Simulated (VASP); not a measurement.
# How strain moves the gap of InSb

How do the gap and the pressure of InSb answer to a change of volume or shape? All runs use LDA. Left out of this account: 1 further run (self-consistent run: a reference on another mesh). The start is a cell from a database of measured crystal structures.

Main program and level: VASP 6.6.1; LDA; plane waves and PAW (In_d, Sb).

**1. Starting point**

The structure is cubic, space group F-43m (No. 216). Conventional cell: a = 6.478 Å, b = 6.478 Å, c = 6.478 Å, α = 90.00°, β = 90.00°, γ = 90.00°. In has 4 Sb at 2.81 Å nearest. Nearest to Sb lie 4 In at 2.81 Å. Farther neighbours are not listed.

**2. Bands, cell as listed**

The mesh alone shows little of the dispersion and can miss band extrema, so KPOINTS_OPT adds a path through the symmetry points after the self-consistent cycle. LDA, the lowest rung, knows the local density alone.

Input file INCAR:

```
SYSTEM = InSb
PREC = Accurate
ENCUT = 400
EDIFF = 1E-06
NELM = 100
ISMEAR = -1
SIGMA = 0.05
LREAL = .FALSE.
ALGO = Normal
GGA = CA
NBANDS = 21
LORBIT = 11
LWAVE = .FALSE.
LCHARG = .FALSE.
KPAR = 2
```

Input file POSCAR:

```
InSb
1.0
    0.0000000000      3.2391000000      3.2391000000
    3.2391000000      0.0000000000      3.2391000000
    3.2391000000      3.2391000000      0.0000000000
In Sb
1 1
Direct
    0.0000000000      0.0000000000      0.0000000000
    0.2500000000      0.2500000000      0.2500000000
```

Input file KPOINTS:

```
Automatic mesh
0
Gamma
10 10 10
0 0 0
```

Input file KPOINTS_OPT:

```
Line mode
16
Line-mode
Reciprocal
  0.00000000   0.00000000   0.00000000 GAMMA
  0.50000000   0.00000000   0.50000000 X

  0.50000000   0.00000000   0.50000000 X
  0.50000000   0.25000000   0.75000000 W

  0.50000000   0.25000000   0.75000000 W
  0.37500000   0.37500000   0.75000000 K

  0.37500000   0.37500000   0.75000000 K
  0.00000000   0.00000000   0.00000000 GAMMA

  0.00000000   0.00000000   0.00000000 GAMMA
  0.50000000   0.50000000   0.50000000 L

  0.50000000   0.50000000   0.50000000 L
  0.62500000   0.25000000   0.62500000 U

  0.62500000   0.25000000   0.62500000 U
  0.50000000   0.25000000   0.75000000 W

  0.50000000   0.25000000   0.75000000 W
  0.50000000   0.50000000   0.50000000 L

  0.50000000   0.50000000   0.50000000 L
  0.37500000   0.37500000   0.75000000 K

  0.62500000   0.25000000   0.62500000 U
  0.50000000   0.00000000   0.50000000 X
```

The projector-augmented-wave data sets are In_d and Sb (LDA family, release 64).

On the command line:

```bash
> mpirun -np 2 vasp_std
```

Log:

```text
[banner, memory and clock lines left out]
running    2 mpi-ranks, on    1 nodes
 distrk:  each k-point on    1 cores,    2 groups
 distr:  one band on    1 cores,    1 groups

 POSCAR found type information on POSCAR InSb
 POSCAR found :  2 types and       2 ions
 LDA part: xc-table for (Slater(with rela. corr.)+CA(PZ))
 , standard interpolation
 POSCAR, INCAR and KPOINTS ok, starting setup
 FFT: planning ... GRIDC
 FFT: planning ... GRID_SOFT
 FFT: planning ... GRID
 WAVECAR not read
 entering main loop
       N       E                     dE             d eps       ncg     rms          rms(c)
DAV:   1     0.117614469182E+03    0.11761E+03   -0.64543E+03  2000   0.703E+02
DAV:   2     0.149724523935E+01   -0.11612E+03   -0.11026E+03  2059   0.226E+02
DAV:   3    -0.806587192509E+01   -0.95631E+01   -0.94868E+01  2470   0.653E+01
DAV:   4    -0.835556262145E+01   -0.28969E+00   -0.28951E+00  2331   0.119E+01
DAV:   5    -0.837193918678E+01   -0.16377E-01   -0.16376E-01  2951   0.260E+00    0.434E+00
DAV:   6    -0.824662448642E+01    0.12531E+00   -0.11553E-01  2923   0.461E+00    0.246E+00
DAV:   7    -0.821625259344E+01    0.30372E-01   -0.52340E-02  2854   0.180E+00    0.511E-01
DAV:   8    -0.821460908401E+01    0.16435E-02   -0.69534E-03  2643   0.770E-01    0.314E-01
DAV:   9    -0.821468528798E+01   -0.76204E-04   -0.69741E-04  2347   0.160E-01    0.860E-02
DAV:  10    -0.821467708011E+01    0.82079E-05   -0.37413E-05  2386   0.360E-02    0.345E-02
DAV:  11    -0.821467963400E+01   -0.25539E-05   -0.61308E-06  2447   0.278E-02    0.273E-02
DAV:  12    -0.821467926364E+01    0.37036E-06   -0.58855E-07  1848   0.404E-03
   1 F= -.82146793E+01 E0= -.82145001E+01  d E =-.358351E-03
 Start KPOINTS_OPT (optional k-point list driver)
k-point batch [1-47\160]
       N       E                     dE             ncg
DAV:   1     0.148557847863E+04   -0.18211E+05     1982
DAV:   2    -0.398372369285E+04   -0.54693E+04     2075
DAV:   3    -0.442219260345E+04   -0.43847E+03     2550
DAV:   4    -0.443494885775E+04   -0.12756E+02     2362
DAV:   5    -0.443566684531E+04   -0.71799E+00     2888
DAV:   6    -0.443567833392E+04   -0.11489E-01     2538
DAV:   7    -0.443567869633E+04   -0.36241E-03     2876
DAV:   8    -0.443567870113E+04   -0.47927E-05     2152
DAV:   9    -0.443567870139E+04   -0.26133E-06     1581
[...]
k-point batch [142-160\160]
       N       E                     dE             ncg
DAV:   1     0.134320767415E+05   -0.89184E+04      803
DAV:   2     0.112020576153E+05   -0.22300E+04      848
DAV:   3     0.110228586929E+05   -0.17920E+03     1039
DAV:   4     0.110174619146E+05   -0.53968E+01      985
DAV:   5     0.110171851331E+05   -0.27678E+00     1140
DAV:   6     0.110171817380E+05   -0.33951E-02     1012
DAV:   7     0.110171815979E+05   -0.14010E-03     1133
DAV:   8     0.110171815966E+05   -0.13241E-05      876
DAV:   9     0.110171815964E+05   -0.15137E-06      617
```

Run time: 58 s. Hardware: 2 MPI ranks of AMD EPYC 7R43, shared host; peak memory 0.33 GiB.

Lines that name or quote the potential files are left out of all logs, and their timing lines are given in words.

From OUTCAR (step 2):

```text
ion  position               nearest neighbor table
   1  0.000  0.000  0.000-   2 2.81   2 2.81   2 2.81   2 2.81
   2  0.250  0.250  0.250-   1 2.81   1 2.81   1 2.81   1 2.81

  LATTYP: Found a face centered cubic cell.
 ALAT       =     6.4782000000

 Subroutine GETGRP returns: Found 24 space group operations
 (whereof 24 operations were pure point group operations)

The static configuration has the point symmetry T_d .

 Found     47 irreducible k-points:

   k-points           NKPTS =     47   k-points in BZ     NKDIM =     47   number of bands    NBANDS=     21

   dimension x,y,z NGX =    30 NGY =   30 NGZ =   30
   dimension x,y,z NGXF=    60 NGYF=   60 NGZF=   60

   ENCUT  =  400.0 eV  29.40 Ry    5.42 a.u.   7.47  7.47  7.47*2*pi/ulx,y,z

   NELECT =      18.0000    total number of electrons

 k-points in reciprocal lattice and weights: Automatic mesh
   0.00000000  0.00000000  0.00000000       0.001
   0.10000000  0.00000000  0.00000000       0.008
   0.20000000  0.00000000  0.00000000       0.008
   0.30000000  0.00000000  0.00000000       0.008
   0.40000000  0.00000000  0.00000000       0.008
   0.50000000  0.00000000  0.00000000       0.004
   0.10000000  0.10000000  0.00000000       0.006
   0.20000000  0.10000000  0.00000000       0.024
   0.30000000  0.10000000  0.00000000       0.024
[...]
-0.30000000  0.40000000  0.20000000       0.024
  -0.30000000  0.50000000  0.20000000       0.012

 average (electrostatic) potential at core
       1 -95.8133       2 -88.2870

 E-fermi :   4.9591

 k-point     1 :       0.0000    0.0000    0.0000
  band No.  band energies     occupation
    ...
      6      -5.8819      2.00000
      7       4.5288      1.99963
      8       4.8932      1.57814
      9       4.8932      1.57814
     10       4.8932      1.57814
     11       7.8029      0.00000
     12       7.8029      0.00000
     13       7.8029      0.00000
     14      10.4299      0.00000
     15      13.1545      0.00000
    ...

 k-point     2 :       0.1000    0.0000    0.0000
  band No.  band energies     occupation
    ...
      5      -9.5777      2.00000
      6      -5.7905      2.00000
      7       3.3229      2.00000
      8       4.7512      1.96921
      9       4.7512      1.96921
     10       5.6358      0.00000
     11       7.9980      0.00000
     12       7.9980      0.00000
     13       7.9988      0.00000
     14      10.9748      0.00000
    ...

 k-point     3 :       0.2000    0.0000    0.0000
  band No.  band energies     occupation
    ...
      5      -9.5778      2.00000
      6      -5.5269      2.00000
      7       1.8907      2.00000
      8       4.4470      1.99993
      9       4.4470      1.99993
     10       5.7412      0.00000
     11       8.3850      0.00000
     12       8.3850      0.00000
     13       8.8902      0.00000
     14      11.6824      0.00000
    ...

  Total       -0.2261871     -0.2261871     -0.2261871      0.0000000      0.0000000      0.0000000
  in kB       -5.3318196     -5.3318196     -5.3318196      0.0000000      0.0000000      0.0000000
  external PRESSURE =      -5.3318196 kB  Pullay stress =       0.0000000 kB

  energy-cutoff  :      400.00
  volume of cell :       67.97
      direct lattice vectors                 reciprocal lattice vectors
     0.000000000  3.239100000  3.239100000    -0.154363867  0.154363867  0.154363867
     3.239100000  0.000000000  3.239100000     0.154363867 -0.154363867  0.154363867
     3.239100000  3.239100000  0.000000000     0.154363867  0.154363867 -0.154363867

 POSITION                                       TOTAL-FORCE (eV/Angst)
 -----------------------------------------------------------------------------------
      0.00000      0.00000      0.00000         0.000000     -0.000000      0.000000
      1.61955      1.61955      1.61955        -0.000000      0.000000     -0.000000
 -----------------------------------------------------------------------------------
    total drift:                                0.000000      0.000000      0.000000

  FREE ENERGIE OF THE ION-ELECTRON SYSTEM (eV)
  ---------------------------------------------------
  free  energy   TOTEN  =        -8.2146792636 eV

  energy  without entropy=       -8.2143209122  energy(sigma->0) =       -8.21450009

 total charge
# of ion       s       p       d       tot
------------------------------------------
    1        0.887   0.724   9.862  11.473
    2        1.147   1.336   0.021   2.504
--------------------------------------------------
tot          2.034   2.060   9.883  13.977

[... 3 further parts left out ...]
```

Spin-orbit coupling is off here; with elements this heavy it splits and shifts levels by tenths of an eV or more.

This step gave:

```
SCF cycles              : 12
electrons               : 18
bands                   : 21
irreducible k-points    : 47
symmetry operations     : 24
free energy (TOTEN)     : -8.215 eV
energy at zero smearing : -8.215 eV
Fermi energy            : 4.959 eV
pressure                : -0.5332 GPa
metallic                : yes
```

The electronic bands at the labelled points (eV, zero at the Fermi level; # counts the bands kept):

| point | #1 | #2 | #3 | #4 | #5 | #6 | #7 | #8 |
| --- | --- | --- | --- | --- | --- | --- | --- | --- |
| Γ | -10.84 | -0.43 | -0.07 | -0.07 | -0.07 | 2.84 | 2.84 | 2.84 |
| 0.53 of the way | -10.02 | -4.03 | -1.61 | -1.61 | 1.35 | 2.31 | 5.40 | 5.40 |
| X | -8.86 | -6.04 | -2.34 | -2.34 | 1.18 | 1.19 | 7.98 | 7.98 |
| 0.47 of the way | -8.84 | -6.00 | -2.64 | -2.58 | 1.93 | 1.93 | 6.52 | 6.62 |
| W | -8.82 | -5.94 | -2.95 | -2.83 | 3.37 | 3.85 | 4.07 | 4.78 |
| 0.53 of the way | -8.87 | -5.92 | -3.14 | -2.35 | 2.14 | 3.60 | 5.25 | 5.54 |
| K | -8.90 | -5.91 | -3.22 | -2.00 | 1.46 | 3.56 | 6.09 | 6.30 |
| 0.53 of the way | -10.14 | -3.93 | -1.94 | -0.60 | 1.67 | 3.57 | 3.60 | 4.40 |
| Γ | -10.84 | -0.43 | -0.07 | -0.07 | -0.07 | 2.84 | 2.84 | 2.84 |
| 0.53 of the way | -10.23 | -3.96 | -0.72 | -0.72 | 0.65 | 3.62 | 3.62 | 4.78 |
| L | -9.47 | -5.74 | -1.08 | -1.08 | 0.36 | 3.70 | 3.70 | 5.87 |
| 0.47 of the way | -9.28 | -5.71 | -2.50 | -1.43 | 1.60 | 3.56 | 4.53 | 6.01 |
| U | -8.90 | -5.91 | -3.22 | -2.00 | 1.46 | 3.56 | 6.09 | 6.30 |
| 0.47 of the way | -8.87 | -5.92 | -3.14 | -2.35 | 2.14 | 3.60 | 5.25 | 5.54 |
| W | -8.82 | -5.94 | -2.95 | -2.83 | 3.37 | 3.85 | 4.07 | 4.78 |
| 0.53 of the way | -9.22 | -5.71 | -2.67 | -1.64 | 2.00 | 3.30 | 4.84 | 6.04 |
| L | -9.47 | -5.74 | -1.08 | -1.08 | 0.36 | 3.70 | 3.70 | 5.87 |
| 0.47 of the way | -9.28 | -5.71 | -2.50 | -1.43 | 1.60 | 3.56 | 4.53 | 6.01 |
| K | -8.90 | -5.91 | -3.22 | -2.00 | 1.46 | 3.56 | 6.09 | 6.30 |
| jump to U | -8.90 | -5.91 | -3.22 | -2.00 | 1.46 | 3.56 | 6.09 | 6.30 |
| 0.53 of the way | -8.85 | -6.02 | -2.69 | -2.27 | 1.25 | 1.86 | 7.20 | 7.43 |
| X | -8.86 | -6.04 | -2.34 | -2.34 | 1.18 | 1.19 | 7.98 | 7.98 |

Of the projections kept (In, Sb), the largest for each band there; the rest of the weight can lie on other orbitals:

| point | #1 | #2 | #3 | #4 | #5 | #6 | #7 | #8 |
| --- | --- | --- | --- | --- | --- | --- | --- | --- |
| Γ | Sb 0.70 | In 0.56 | Sb 0.74 | Sb 0.74 | Sb 0.74 | In 0.78 | In 0.78 | In 0.78 |
| X | Sb 0.87 | In 0.79 | Sb 0.60 | Sb 0.60 | In 0.64 | In 0.58 | In 0.52 | In 0.52 |
| W | Sb 0.87 | In 0.80 | Sb 0.62 | Sb 0.55 | Sb 0.59 | Sb 0.75 | In 0.70 | In 0.72 |
| K | Sb 0.85 | In 0.78 | Sb 0.58 | Sb 0.61 | In 0.60 | Sb 0.56 | In 0.58 | In 0.51 |
| Γ | Sb 0.70 | In 0.56 | Sb 0.74 | Sb 0.74 | Sb 0.74 | In 0.78 | In 0.78 | In 0.78 |
| L | Sb 0.77 | In 0.66 | Sb 0.65 | Sb 0.65 | In 0.61 | In 0.64 | In 0.64 | In 0.50 |

The electronic bands as a text plot (rows in eV, shown from -8.0 to 6.7 only):

```
    6.4 | **  *          **  ****   * **   *   *      ** **  **
    5.8 |*  ***     *   ***      * *   **** * ***   **  *  * *
    5.2 |    *       * *  **      *          *  ** *        *
    4.6 |   *        **   *****       *     *    ******    *
    3.9 |  *          *  *   * *     * ***** **  ***   *******
    3.3 | *          ****     ***   ***    **  ** * **** **
    2.7 |**         *           ****             * **         *
    2.1 |  ****        *   **                   *    *         *
    1.5 |  ****** **    ***  ***            ****      *   *******
    0.9 | *    ***              *   ***    *           * *
    0.3 |*                       * *   ****             *
   -0.3 |**                   ********
   -1.0 |* **               ** * * *  ******           ***
   -1.6 | *  **          ***  *            ***       *** ****
   -2.2 |  *   ****    **    *  *   *         ***  ** *   *  ****
   -2.8 |          ****    **  *     *      **   ** **     *  **
   -3.4 |   *          ****   *               ***  *        **
   -4.0 |    *                        *
   -4.6 |     *              *         *
   -5.2 |      *           **           *
   -5.9 |       ***********              ************************
   -6.5 |
   -7.1 |
   -7.7 |
         Γ       X    W  K        Γ      L     U  W     L   K|U X
```

There is no gap at this level.

[end of part 1 of 5]

[Lines on the potential files, build, host, timing and source positions are cut from VASP's logs without a mark.]

[Logs are printed without paths, hosts, clocks, repeated set-up lines and the standing remarks that a program may print on its own settings, such as how far it seeks lower states.]

[Hosts, paths, dates, database ids (printed as entryN), source tags and the programs' standing remarks are cut or masked in the printed files.]

[A measured line is paired with the nearest computed mode of its activity, which favours agreement.]

[In band tables of VASP the shares of atoms and orbitals are scaled to a sum of 1 inside the atoms' spheres.]
